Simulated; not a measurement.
The calculation used an electronic-structure code, DFT PBE, scalar-relativistic, plane waves, PAW. Settings: cutoff 420 eV, Γ-centred meshes spaced at most about 0.3 Å⁻¹, and about 0.25 Å⁻¹ or finer for metals (2π included), Gaussian smearing. No spin polarisation.

These are static total energies at zero pressure.

Compare these two cells of SiAs4, each relaxed at this level.

A. Space group P-3m1 (No. 164), trigonal, a = 3.503 Å, c = 10.333 Å. Si is surrounded by 6 As at 2.54 Å; around As on its first site lie 3 Si at 2.54 Å; As on its second site is surrounded by 3 As at 2.48 Å.

B. Space group I4/m (No. 87), tetragonal, a = 7.992 Å, c = 3.499 Å. Si has 4 As at 2.53 Å; around As lie 2 As at 2.48 Å and 1 Si at 2.53 Å.

**Question.** Which would you expect to be lower, and how large is the difference?

**Answer.** A is lower, by 33 meV/atom. A has space group P-3m1 (No. 164), 22.0 Å³/atom and no gap on its mesh; B has space group I4/m (No. 87), 22.3 Å³/atom and no gap. Counting As atoms around Si (those within 1.25 times the shortest such distance or 1.15 times the sum of covalent radii, 1.27 where that leaves under three), A has Si 6 and B has Si 4. A holds As–As nets (shortest 2.48 Å); B holds As–As chains (shortest 2.48 Å). Even the lower one lies +0.22 eV/atom against the reference forms of the elements (uncorrected), so neither is stable at this level. Both come from invented guesses.

Weakly bound directions are ill-defined at this level, which has no dispersion term (P-3m1), and this can change margins and order among such cells. Cells relaxed within their symmetry can be saddle points.
